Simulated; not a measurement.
**CaMg2, a strained cell with displaced atoms**

```
Ca Mg
1.0
     3.05751    5.30325   -0.02643
    -2.93000    5.22963    0.02413
    -0.08201   -0.00216    9.80860
Ca Mg
4 8
Direct
  0.30903 0.37007 0.08380
  0.65890 0.65356 0.57815
  0.29345 0.29267 0.43816
  0.66582 0.64094 0.91301
  0.97686 0.01745 0.97826
  0.03802 0.97184 0.45667
  0.82881 0.84678 0.22581
  0.15354 0.65311 0.74720
  0.32016 0.83380 0.22755
  0.16506 0.14040 0.75935
  0.86108 0.37610 0.24592
  0.68132 0.19395 0.76600
```

Method: r2SCAN, no spin polarisation; PAW, plane waves to 500 eV, 4×4×2 (shifted by 0.5, 0.5, 0.5 steps) mesh, fermi-dirac occupations (width 0.1 eV), atoms fixed.

Formation energy: 0.05 eV an atom against the elements' usual phases (free molecules for gases, crystals otherwise, with no correction for O₂ or N₂), too near zero to call. Relaxing would lower it.
Contacts: Mg–Mg at 2.58 Å: least valence density 0.17 e/Å³ and ELF 0.41 there. Ca–Mg at 3.01 Å: least valence density 0.12 e/Å³ and ELF 0.27 there. Ca–Ca at 3.28 Å: least valence density 0.06 e/Å³ and ELF 0.04 there. These are pseudo-fields; inside the PAW spheres they differ from the all-electron ones.
Stress: The pressure is 5.4 GPa (compression positive), so with the atoms held at these fractions the cell would first expand; the forces are large, so a full relaxation may end otherwise. The principal stresses 4.1, 5.6, 6.6 GPa differ, so its shape would change too.
Forces: The largest is on Mg12: 2.21 eV/Å, components (-0.37, -1.69, -1.37). It makes 141° with the line to a nearest neighbour, Mg5 at 2.58 Å, pointing away from it.
Electronic structure: It is a metal, with about 6.2 states/eV a cell as the mean within 0.25 eV of the Fermi level.

Origin: a strained cell with displaced atoms, so it need not be a known compound. Caveats: the k mesh is coarse if the cell is a metal; atoms or cell far from equilibrium.

Run time: the run behind this (12 atoms in its input) needed 4.2 min (wall time) on 2 threads (processor not recorded). The program was a development build.
